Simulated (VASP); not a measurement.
# Li2O in VASP: work function with PBEsol

Aim: the work function of Li2O with PBEsol.

Everything below comes from runs of VASP 6.6.1. Logs are shortened: lines on timing, memory, paths and dates and some standing lists are left out, and cuts for length are marked.

### Step 1. The structure

The cell holds a slab with vacuum, 15 atoms: a = 3.237 Å, b = 3.237 Å, c = 25.894 Å, α = 90.00°, β = 90.00°, γ = 120.00°.

The cell was built by a generator and needn't be a form met in nature.

### Step 2. Work function, PBEsol

INCAR

```
SYSTEM = Li2O
PREC = Accurate
ENCUT = 520
EDIFF = 1E-6
ISMEAR = 0
SIGMA = 0.03
LREAL = .FALSE.
LASPH = .TRUE.
NELM = 80
ALGO = Normal
ISIF = 2
LWAVE = .FALSE.
LCHARG = .TRUE.
LDIPOL = .TRUE.
IDIPOL = 3
DIPOL = 0.5 0.5 0.500
GGA = PS
LVHAR = .TRUE.
LVACPOTAV = .TRUE.
KPAR = 4
```

KPOINTS

```
regular mesh
0
G
  9 9 1
  0 0 0
```

POSCAR

```
Li2O                                    
1.0
    3.2372762700      0.0000000000      0.0000000000
   -1.6186381400      2.8035634800      0.0000000000
    0.0000000000      0.0000000000     25.8944621800
  Li              O             
    10     5
Direct
     0.0000000000000000    1.0000000000000000    0.2704436639696705
     0.3333330000000032    0.6666669999999968    0.3206543770621195
     0.6666669999999968    0.3333330000000032    0.3718630668280498
     0.0000000000000000    0.0000000000000000    0.4231412042073465
     0.3333330000000032    0.6666669999999968    0.4743866013130998
     0.6666669999999968    0.3333330000000032    0.5256133986869003
     0.0000000000000000    0.0000000000000000    0.5768587957926533
     0.3333330000000032    0.6666669999999968    0.6281369331719501
     0.6666669999999968    0.3333330000000032    0.6793456229378805
     0.0000000000000000    0.0000000000000000    0.7295563360303298
     0.6666669999999968    0.3333330000000032    0.2946289903581127
     0.3333330000000032    0.6666669999999968    0.3974971675935984
     0.0000000000000000    0.0000000000000000    0.4999980799999975
     0.6666669999999968    0.3333330000000032    0.6024989924064035
     0.3333330000000032    0.6666669999999968    0.7053710096418875
```

Potentials or basis: VASP PAW PBE potentials, release 64 (Li_sv, O).

On the command line:

```console
$ cat potpaw_PBE.64/Li_sv/POTCAR potpaw_PBE.64/O/POTCAR > POTCAR
$ mpirun -np 4 vasp_std > vasp.out
```

OUTCAR:

```text
SYSTEM = Li2O
   PREC = Accurate
   ENCUT = 520
   EDIFF = 1E-6
   ISMEAR = 0
   LREAL = .FALSE.
   LASPH = .TRUE.
   NELM = 80
   ISIF = 2
   GGA = PS

 ion  position               nearest neighbor table
   1  0.000  0.000  0.270-  11 1.97  11 1.97  11 1.97   2 2.28   2 2.28   2 2.28
   2  0.333  0.667  0.321-  11 1.99  11 1.99  11 1.99  12 1.99   1 2.28   1 2.28   1 2.28   3 2.29
                             3 2.29   3 2.29
   3  0.667  0.333  0.372-  12 1.98  12 1.98  12 1.98  11 2.00   2 2.29   2 2.29   2 2.29   4 2.29
                             4 2.29   4 2.29
   4  0.000  0.000  0.423-  12 1.98  12 1.98  12 1.98  13 1.99   5 2.29   5 2.29   5 2.29   3 2.29
                             3 2.29   3 2.29
   5  0.333  0.667  0.474-  13 1.98  13 1.98  13 1.98  12 1.99   6 2.29   6 2.29   6 2.29   4 2.29
                             4 2.29   4 2.29
   6  0.667  0.333  0.526-  13 1.98  13 1.98  13 1.98  14 1.99   5 2.29   5 2.29   5 2.29   7 2.29
                             7 2.29   7 2.29
   7  0.000  0.000  0.577-  14 1.98  14 1.98  14 1.98  13 1.99   6 2.29   6 2.29   6 2.29   8 2.29
                             8 2.29   8 2.29
   8  0.333  0.667  0.628-  14 1.98  14 1.98  14 1.98  15 2.00   9 2.29   9 2.29   9 2.29   7 2.29
                             7 2.29   7 2.29
   9  0.667  0.333  0.679-  15 1.99  15 1.99  15 1.99  14 1.99  10 2.28  10 2.28  10 2.28   8 2.29
                             8 2.29   8 2.29
  10  0.000  0.000  0.730-  15 1.97  15 1.97  15 1.97   9 2.28   9 2.28   9 2.28
  11  0.667  0.333  0.295-   1 1.97   1 1.97   1 1.97   2 1.99   2 1.99   2 1.99   3 2.00
  12  0.333  0.667  0.397-   3 1.98   3 1.98   3 1.98   4 1.98   4 1.98   4 1.98   2 1.99   5 1.99

  13  0.000  0.000  0.500-   5 1.98   5 1.98   5 1.98   6 1.98   6 1.98   6 1.98   4 1.99   7 1.99

  14  0.667  0.333  0.602-   8 1.98   8 1.98   8 1.98   7 1.98   7 1.98   7 1.98   9 1.99   6 1.99

  15  0.333  0.667  0.705-  10 1.97  10 1.97  10 1.97   9 1.99   9 1.99   9 1.99   8 2.00

  LATTYP: Found a hexagonal cell.
 ALAT       =     3.2372762700
 C/A-ratio  =     7.9988422428

  Lattice vectors:

 A1 = (   3.2372762700,   0.0000000000,   0.0000000000)
 A2 = (  -1.6186381400,   2.8035634800,   0.0000000000)
 A3 = (   0.0000000000,   0.0000000000,  25.8944621800)

Analysis of symmetry for initial positions (statically):
=====================================================================
 Subroutine PRICEL returns:
 Original cell was already a primitive cell.

 Routine SETGRP: Setting up the symmetry group for a
 hexagonal supercell.

 Subroutine GETGRP returns: Found 12 space group operations
 (whereof 12 operations were pure point group operations)
 out of a pool of 24 trial point group operations.

The static configuration has the point symmetry D_3d.

Analysis of symmetry for dynamics (positions and initial velocities):
=====================================================================
 Subroutine PRICEL returns:
 Original cell was already a primitive cell.

 Routine SETGRP: Setting up the symmetry group for a
 hexagonal supercell.

 Subroutine GETGRP returns: Found 12 space group operations
 (whereof 12 operations were pure point group operations)
 out of a pool of 24 trial point group operations.

The dynamic configuration has the point symmetry D_3d.

 Subroutine INISYM returns: Found 12 space group operations
 (whereof 12 operations are pure point group operations),
 and found     1 'primitive' translations

----------------------------------------------------------------------------------------

                                     Primitive cell

  volume of cell :     235.0158

  direct lattice vectors                    reciprocal lattice vectors
     3.237276270  0.000000000  0.000000000     0.308901656  0.178344455  0.000000000
    -1.618638140  2.803563480  0.000000000     0.000000000  0.356688909  0.000000000
     0.000000000  0.000000000 25.894462180     0.000000000  0.000000000  0.038618296

  length of vectors
     3.237276270  3.237276265 25.894462180     0.356688909  0.356688909  0.038618296

  position of ions in fractional coordinates (direct lattice)
     0.000000000  0.000000000  0.270443664
     0.333333000  0.666667000  0.320654377
     0.666667000  0.333333000  0.371863067
     0.000000000  0.000000000  0.423141204
     0.333333000  0.666667000  0.474386601
     0.666667000  0.333333000  0.525613399
[... 54 lines left out ...]
 Following reciprocal coordinates:
            Coordinates               Weight
  0.000000  0.000000  0.000000      1.000000
  0.111111 -0.000000  0.000000      6.000000
  0.222222 -0.000000  0.000000      6.000000
  0.333333 -0.000000  0.000000      6.000000
  0.444444 -0.000000  0.000000      6.000000
  0.111111  0.111111  0.000000      6.000000
  0.222222  0.111111  0.000000     12.000000
  0.333333  0.111111  0.000000     12.000000
  0.444444  0.111111  0.000000      6.000000
  0.222222  0.222222  0.000000      6.000000
  0.333333  0.222222  0.000000     12.000000
  0.333333  0.333333  0.000000      2.000000
   k-points           NKPTS =     12   k-points in BZ     NKDIM =     12   number of bands    NBANDS=     38
   number of dos      NEDOS =    301   number of ions     NIONS =     15
   total plane-waves  NPLWV = 112896
   dimension x,y,z NGX =    24 NGY =   24 NGZ =  196
   dimension x,y,z NGXF=    48 NGYF=   48 NGZF=  392
   ions per type =              10   5
   NGX,Y,Z   is equivalent  to a cutoff of  12.32, 12.32, 12.58 a.u.
   NGXF,Y,Z  is equivalent  to a cutoff of  24.65, 24.65, 25.17 a.u.
 SYSTEM =  Li2O
   PREC   = accura    normal or accurate (medium, high low for compatibility)
   ISTART =      0    job   : 0-new  1-cont  2-samecut
   ICHARG =      2    charge: 1-file 2-atom 10-const
   ISPIN  =      1    spin polarized calculation?
   LNONCOLLINEAR =      F non collinear calculations
   LSORBIT =      F    spin-orbit coupling
   LASPH  =      T    aspherical Exc in radial PAW
   ENCUT  =  520.0 eV  38.22 Ry    6.18 a.u.   6.02  6.02 48.15*2*pi/ulx,y,z
   NELM   =     80;   NELMIN=  2; NELMDL= -5     # of ELM steps
   EDIFF  = 0.1E-05   stopping-criterion for ELM
   LREAL  =      F    real-space projection
   EDIFFG = 0.1E-04   stopping-criterion for IOM
   NSW    =      0    number of steps for IOM
   IBRION =     -1    ionic relax: 0-MD 1-quasi-New 2-CG
   NFREE  =      0    steps in history (QN), initial steepest desc. (CG)
   ISIF   =      2    stress and relaxation
   ISYM   =      2    0-nonsym 1-usesym 2-fastsym
   POTIM  = 0.5000    time-step for ionic-motion
   TEBEG  =    0.0;   TEEND  =   0.0 temperature during run
   PSTRESS=    0.0 pullay stress
   NELECT =      60.0000    total number of electrons
   NUPDOWN=      -1.0000    fix difference up-down
   EMIN   =  10.00;   EMAX   =-10.00  energy-range for DOS
   EFERMI =   0.00;   METHOD = LEGACY
   ISMEAR =     0;   SIGMA  =   0.03  broadening in eV -4-tet -1-fermi 0-gaus
   EFERMI_NEDOS =   21; number of points for ismear=-14 and -15
   IALGO  =     38    algorithm
   IMIX   =      4    mixing-type and parameters
     AMIX     =   0.40;   BMIX     =  1.00
     AMIX_MAG =   1.60;   BMIX_MAG =  1.00
  volume/ion in A,a.u.               =      15.67       105.73
  Fermi-wavevector in a.u.,A,eV,Ry     =   1.038547  1.962570 14.674975  1.078580
  Thomas-Fermi vector in A             =   2.173036
   LORBIT       =      0    0 simple, 1 ext, 2 COOP (PROOUT), +10 PAW based schemes
   GGA     = PS    functional components
   LHFCALC =     F    Hartree Fock is set to
   AEXX    =    0.0000 exact exchange contribution
   IVDW    =     0    specifies the selected vdW correction
   LEPSILON=     F    determine dielectric tensor
   LRPA    =     F    only Hartree local field effects (RPA)
 non-spin polarized calculation
 Gauss-broadening in eV      SIGMA  =   0.03
  energy-cutoff  :      520.00
  volume of cell :      235.02
 maximum number of plane-waves:      6426
   NGX = 13   NGY = 13   NGZ = 97

 number of electron      60.0000074 magnetization

 dipolmoment           0.000000      0.000000      0.000798 electrons x Angstroem

 Free energy of the ion-electron system (eV)
  ---------------------------------------------------
  ext. energy  EPLUGINS =         0.00000000
  ---------------------------------------------------
  free energy    TOTEN  =       -73.05377241 eV

  energy without entropy =      -73.05377241  energy(sigma->0) =      -73.05377241

 E-fermi :  -0.9521     XC(G=0):  -5.6683

 val. band max:       -1.2181062893   @ k =   0.0000   0.0000   0.0000
 cond. band min:       1.8196850902   @ k =   0.0000   0.0000   0.0000
 fundamental gap:      3.0377913795
 Fermi energy:        -0.9521144645

 k-point     1 :       0.0000    0.0000    0.0000
  band No.  band energies     occupation
      1     -43.8859      2.00000
      2     -43.8700      2.00000
      3     -43.4568      2.00000
      4     -43.4110      2.00000
      5     -43.3508      2.00000
      6     -43.2815      2.00000
[... 481 lines left out ...]
     37       7.5402      0.00000
     38       7.5857      0.00000

------------------------ aborting loop because EDIFF is reached ----------------------------------------

  FORCE on cell =-STRESS in cart. coord.  units (eV):
  Direction    XX          YY          ZZ          XY          YZ          ZX
  --------------------------------------------------------------------------------------
  -------------------------------------------------------------------------------------
  Total       -1.6928309     -1.6928309     -0.2255362      0.0000000      0.0000000     -0.0000000
  in kB      -11.5405658    -11.5405657     -1.5375518      0.0000000      0.0000000     -0.0000000
  external PRESSURE =      -8.2062278 kB  Pullay stress =       0.0000000 kB

 VOLUME and BASIS-vectors are now :
 -----------------------------------------------------------------------------
  energy-cutoff  :      520.00
  volume of cell :      235.02
      direct lattice vectors                 reciprocal lattice vectors
     3.237276270  0.000000000  0.000000000     0.308901656  0.178344455  0.000000000
    -1.618638140  2.803563480  0.000000000     0.000000000  0.356688909  0.000000000
     0.000000000  0.000000000 25.894462180     0.000000000  0.000000000  0.038618296

 POSITION                                       TOTAL-FORCE (eV/Angst)
 -----------------------------------------------------------------------------------
      0.00000      0.00000      7.00299        -0.000000      0.000000      0.001435
     -0.00000      1.86904      8.30317         0.000000      0.000000     -0.010457
      1.61864      0.93452      9.62919        -0.000000     -0.000000     -0.000214
      0.00000      0.00000     10.95701        -0.000000      0.000000     -0.004720
     -0.00000      1.86904     12.28399        -0.000000      0.000000     -0.003848
      1.61864      0.93452     13.61048         0.000000     -0.000000      0.003848
      0.00000      0.00000     14.93745        -0.000000      0.000000      0.004720
     -0.00000      1.86904     16.26527        -0.000000      0.000000      0.000214
      1.61864      0.93452     17.59129         0.000000     -0.000000      0.010457
      0.00000      0.00000     18.89147        -0.000000     -0.000000     -0.001435
      1.61864      0.93452      7.62926         0.000000      0.000000     -0.001136
     -0.00000      1.86904     10.29298         0.000000      0.000000      0.008131
      0.00000      0.00000     12.94718        -0.000000      0.000000     -0.000000
      1.61864      0.93452     15.60139        -0.000000     -0.000000     -0.008131
     -0.00000      1.86904     18.26520        -0.000000     -0.000000      0.001136
 -----------------------------------------------------------------------------------
    total drift:                                0.000000      0.000000      0.250210

  FREE ENERGIE OF THE ION-ELECTRON SYSTEM (eV)
  ---------------------------------------------------
  free  energy   TOTEN  =       -73.0537724100 eV

  energy  without entropy=      -73.0537724100  energy(sigma->0) =      -73.05377241

 vacuum level on the upper side and lower side of the slab         2.727         2.711
```

Wall time 63 s (4 MPI ranks of Intel Xeon Platinum 8259CL at 2.50GHz (Skylake/Cascade Lake), shared host); peak memory 0.35 GiB.

What came out:

```
Free energy                            : -73.0538 eV
Largest force                          : 0.010 eV/Å
Band gap on the k mesh                 : 3.04 eV, direct
Ionisation potential of the upper face : 3.95 eV
```

Forces in eV/Å, atoms in the order of the input:
```
Li   0.000  0.000  0.001
Li   0.000  0.000 -0.010
Li   0.000  0.000  0.000
Li   0.000  0.000 -0.005
Li   0.000  0.000 -0.004
Li   0.000  0.000  0.004
Li   0.000  0.000  0.005
Li   0.000  0.000  0.000
Li   0.000  0.000  0.010
Li   0.000  0.000 -0.001
O    0.000  0.000 -0.001
O    0.000  0.000  0.008
O    0.000  0.000  0.000
O    0.000  0.000 -0.008
O    0.000  0.000  0.001
```

Caveat: the cutoff is under 1.25 times the usual one of these potentials, so pressure, stress and relaxed cells hold a basis-set (Pulay) error; the PAW data sets were made with another functional, which shifts forces and pressure a little.
